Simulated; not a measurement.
# RbGeN: the effect of strain

The system is RbGeN.

```xyz
6
Lattice="-2.4842 2.5349 6.3817 2.4842 -2.5349 6.3817 2.4842 2.5349 -6.3817" Properties=species:S:1:pos:R:3 pbc="T T T"
Rb    0.0000    0.0000    7.0249
Rb    2.4842    0.0000    3.8340
Ge    0.0000    0.0000    0.3821
Ge    0.0000    2.5349    3.5730
N     0.0000    0.0000    2.1134
N     0.0000    2.5348    5.3042
```

The cell was built by a generator and needn't be a form met in nature.

The cell isn't the ideal one: strained by -2 %.

Alike in all runs:

```yaml
Program: an electronic-structure code
Task: single point
Functional: PBE
Potentials_or_basis: built-in PAW
Cutoff: "420 eV (not typed: the program's choice for these potentials)"
k_mesh: 6 × 6 × 6
Occupations: fermi-dirac, width 0.05 eV
Spin: no spin polarisation
```

```tsv
strain	gap on the mesh (eV)	pressure (GPa)	largest force (eV/Å)
-0.02	?	?	?
-0.01	1.45	0.2	0.02
0.01	1.47	-0.2	0.03
```

Q: What does the run with strain -0.02 give?

A: gap on the mesh 1.43 eV; pressure 0.3 GPa; largest force 0.05 eV/Å.

A k mesh can miss the band edges.

Run times: 3 timed runs behind this (PBE single point; inputs of 6 atoms) took 11 to 14 s of wall time each, on 2 threads of Arm Neoverse V2. Launch command: `dft run input.yaml --threads 2 --pin off --max-ram 5632MiB --backend cpu --events-out ev --progress --plain --runs-dir out`. The hosts were shared with other jobs. The program was a development build.
